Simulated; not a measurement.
# How far is this ZnCd3S4 from the hull?

The calculation used DFT PBE, scalar-relativistic, plane waves, PAW. Settings: cutoff 420 eV, Γ-centred meshes spaced at most about 0.3 Å⁻¹ (2π included), Gaussian smearing. No spin polarisation.

The zero of energy is the elements' standard structures at the same level; no fitted shifts are applied.

Temperature and zero-point effects are left out. The reference form of S is held partly by dispersion forces, which this level lacks.

The competitors are the elements and 10 reference phases of this chemical system (from databases or known types, among them Cd2S, CdS, CdS2, Zn3Cd, Zn3CdS4, ZnCd3S4, ZnCdS2, ZnS), relaxed at the same level; other known phases may be missing.

The candidate was reached from: Zn/Cd ordered on a cell of ZnS.

```xyz
8
Lattice="4.0987 0.0000 0.0000 -2.0494 3.5496 0.0000 0.0000 0.0000 13.4891" Properties=species:S:1:pos:R:3 pbc="T T T"
Zn    0.0000    2.3664    3.3734
Cd    0.0000    0.0000    0.1280
Cd    0.0000    0.0000    6.6456
Cd    2.0494    1.1832   10.1311
S     0.0000    0.0000    2.6923
S     0.0000    0.0000    9.2000
S     0.0000    2.3664    5.7276
S     2.0494    1.1832   12.6859
```

The lowest competing mixture at this composition:

| phase | space group | source | share of atoms | ΔE_f (eV/atom) |
| --- | --- | --- | --- | --- |
| CdS | P6_3mc (No. 186) | COD | 0.7500 | -0.660 |
| ZnS | F-43m (No. 216) | COD | 0.2500 | -0.822 |

**Question.** What are the hull's energy here, the candidate's formation energy and its margin?

**Answer.** The hull lies at -0.701 eV/atom, the weighted sum of the last column. The candidate has -0.676 eV/atom, which is 25 meV/atom above it. The candidate matches no cell in the subsets of the Crystallography Open Database and the Materials Project at hand. Such a margin is small enough for a metastable phase. Checks: no imaginary mode on a 2×2×1 q mesh.
